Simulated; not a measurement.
Sc₃GaN₄ as one 8-atom ordering (Cm) on the wurtzite lattice (no longer in that coordination) at its r2SCAN geometry, run in a PAW code at 2 levels of theory. Values at 0 K without nuclear motion; no magnetic order is allowed, and the phase may be a hypothetical one.

The PBE+SOC input:
```yaml
crystal:
  lattice:
    - [5.5406257422, -1.7764340078, -0.643754123]
    - [5.5406257422, 1.7764340078, -0.643754123]
    - [-2.9654492851, 0.0, 5.5860898773]
  atoms:
    - { symbol: Ga, position: [1.0100784425, 1.0100784425, 0.3516660733] }
    - { symbol: Sc, position: [0.2825534005, 0.2825534005, 0.9414708383] }
    - { symbol: "N", position: [0.7787076278, 0.7787076278, 0.1153222262] }
    - { symbol: "N", position: [0.0371367207, 0.0371367207, 0.6835023912] }
    - { symbol: Sc, position: [0.5326660126, 0.5326660126, 0.8593753394] }
    - { symbol: Sc, position: [0.7737932612, 0.7737932612, 0.4461574213] }
    - { symbol: "N", position: [0.3027167433, 0.3027167433, 0.6366109845] }
    - { symbol: "N", position: [0.5323477914, 0.5323477914, 0.2158947259] }
kpoints:
  mp_grid: { grid: [8, 8, 6] }
  band_path:
    path:
      - [0.0, 0.0, 0.0]
      - [0.2874148575, -0.2874148575, 0.0]
      - [-0.2874148575, -0.7125851425, 0.0]
      - [-0.5, -0.5, 0.0]
      - [0.0, 0.0, -0.5]
      - [0.2499487989, -0.2499487989, -0.5]
      - [0.7500512011, 0.2499487989, -0.5]
      - [0.5, 0.5, -0.5]
      - [0.5, 0.0, -0.5]
      - [0.333333, -0.335938, 0.002604]
    npoints: 1
hamiltonian:
  xc: pbe
scf:
  occupations: { method: fixed }
  n_extra_bands: 12
magnetization:
  noncollinear: true
  spin_orbit: true
output:
  forces: true
  stress: true
  eigenvalues: true
```

Main results, then, where recorded, the levels near the gap in eV from the Fermi energy (columns number the bands from 0), one row a point of the path (Γ, C, C₂, Y₂, M₂, D, D₂, A, L₂, (1/3, -0.336, 0.003)):
```
Crystal: 8 atoms, lattice volume = 103.180 Å³
Symmetry: 2 space group operations + 2 with time reversal
Magnetic group: BNS 8.33 (UNI 40)
```
```
Basis set: ecut = 420 eV, 2005 PW (Γ)
k-points: 114 of 384 (time reversal used)
SCF converged after 11 iterations
Free energy (F): -11737.607628 eV
Fermi energy:    10.186647 eV
--- Forces (eV/Å), atoms counted from 1 ---
  atom   1  Ga      0.09755      0.00000    -0.01984
  atom   2  Sc    -0.00390      0.00000    -0.00456
  atom   3  N     -0.13504      0.00000    -0.05756
  atom   4  N     -0.07283      0.00000      0.18514
  atom   5  Sc    -0.00980      0.00000      0.02096
  atom   6  Sc    -0.01858      0.00000    -0.01579
  atom   7  N       0.04201      0.00000      0.01437
  atom   8  N       0.10072      0.00000    -0.12275
--- Stress (GPa, compression-positive) ---
        2.571804       0.000000      -0.009198
        0.000000       2.499366       0.000000
       -0.009198       0.000000       2.674019
  P = ⅓ Tr σ = 2.5817 GPa (25.817 kbar)
```
```tsv
band_60	band_61	band_62	band_63	band_64	band_65	band_66	band_67	band_68	band_69	band_70	band_71
-1.615	-1.615	-1.495	-1.495	0.000	0.000	1.475	1.475	3.072	3.072	3.145	3.145
-1.643	-1.642	-1.313	-1.308	-1.022	-1.012	1.515	1.518	2.198	2.205	3.414	3.428
-1.643	-1.642	-1.313	-1.308	-1.022	-1.012	1.515	1.518	2.198	2.205	3.414	3.428
-1.959	-1.959	-1.451	-1.451	-1.028	-1.028	2.183	2.183	2.550	2.550	3.137	3.137
-1.698	-1.698	-1.544	-1.544	-0.999	-0.999	2.396	2.396	3.146	3.146	3.309	3.309
-1.439	-1.437	-1.081	-1.072	-0.966	-0.964	2.220	2.222	2.883	2.885	2.985	2.997
-1.439	-1.437	-1.081	-1.072	-0.966	-0.964	2.220	2.222	2.883	2.885	2.985	2.997
-1.629	-1.629	-1.376	-1.376	-1.006	-1.006	2.441	2.441	3.019	3.019	3.516	3.516
-1.697	-1.697	-1.216	-1.216	-0.852	-0.852	2.260	2.260	2.526	2.526	3.195	3.195
-1.682	-1.680	-1.392	-1.390	-1.073	-1.064	1.380	1.381	2.029	2.038	3.895	3.908
```

With PBE+SOC the valence top lies at Γ and the conduction bottom at k = (1/3, -0.336, 0.003), 1.38 eV higher; the smallest vertical gap, at Γ, is 1.47 eV.

**Question.** Another run on the same cell gave
```
Basis set: ecut = 420 eV, 2005 PW (Γ)
k-points: 24 of 64 (time reversal used)
hybrid outer 1: dexx = +6.832e-2 eV, tail = 1.29e-4 eV
hybrid outer 2: dexx = +6.249e-6 eV, tail = 5.54e-8 eV, Δε = 4.85e-3 eV, ΔF = 4.00e-3 eV/Å
hybrid SCF converged: 2 outer / 15 inner (+4 warm-up)
Free energy (F): -11738.667751 eV
Fermi energy:    9.594653 eV
--- Forces (eV/Å), atoms counted from 1 ---
  atom   1  Ga    -0.00199      0.00000      0.01714
  atom   2  Sc      0.00952      0.00000    -0.01086
  atom   3  N     -0.01771      0.00000    -0.02239
  atom   4  N     -0.00895      0.00000      0.05381
  atom   5  Sc    -0.01406      0.00000    -0.05062
  atom   6  Sc      0.01629      0.00000      0.02230
  atom   7  N       0.01169      0.00000      0.01496
  atom   8  N       0.00520      0.00000    -0.02425
--- Stress (GPa, compression-positive) ---
       -1.072488       0.000000      -0.147873
        0.000000      -0.575529       0.000000
       -0.147873       0.000000      -0.838755
  P = ⅓ Tr σ = -0.8289 GPa (-8.289 kbar)
```
```tsv
band_30	band_31	band_32	band_33	band_34	band_35
-1.775	-1.673	0.000	2.536	4.328	4.538
-1.792	-1.515	-1.162	2.644	3.356	4.697
-1.792	-1.515	-1.162	2.644	3.356	4.697
-2.200	-1.644	-1.131	3.313	3.900	4.396
-1.844	-1.683	-1.065	3.603	4.568	4.661
-1.596	-1.164	-1.071	3.340	4.196	4.244
-1.596	-1.164	-1.071	3.340	4.196	4.244
-1.774	-1.485	-1.070	3.649	4.435	4.901
-1.874	-1.382	-0.952	3.384	3.834	4.413
-1.827	-1.624	-1.219	2.495	3.180	5.292
```
Which level of theory and mesh gave it?

**Answer.** It is HSE06, judged by the exchange loop and the size of the gap (a near hybrid could fit too), on 4×4×4; the blocks that differ from the first input, but for the band path:
```yaml
kpoints:
  mp_grid: { grid: [4, 4, 4] }
hamiltonian:
  xc: hse06
scf:
  occupations: { method: fixed }
  n_extra_bands: 6
```
(magnetization left out)
HSE06 gives an indirect gap of 2.49 eV, from Γ to k = (1/3, -0.336, 0.003); the least direct gap is 2.54 eV at Γ. With the atoms held, the mean pressure is -0.8 GPa (compression positive). (The program warns that its thresholds are loose for a hybrid's stress.)

Small level splittings and stresses of the hybrids carry the error of their coarser meshes.

Totals of different functionals, or with and without spin-orbit coupling, can't be compared.

Only the levels marked +SOC include spin-orbit coupling.

The meshes of the hybrids are coarse, so their gaps aren't converged to the digits shown.

Timing: 5 timed runs behind this (inputs of 8 atoms) took 20 s to 2.9 min of wall time each (median 2.2 min), on 4 threads of Arm Neoverse V1. Among them: PBE band structure, 20 s; r2SCAN relaxation, 88 s; PBE relaxation, 2.6 min; HSE06 single point, 2.9 min. Launch command: `dft run input.yaml --threads 4 --pin off --max-ram 6451MiB --backend cpu --events-out ev --progress --plain --runs-dir out`. The times give a sense of scale, and aren't a controlled comparison. The hosts were shared, and the program was a development build.
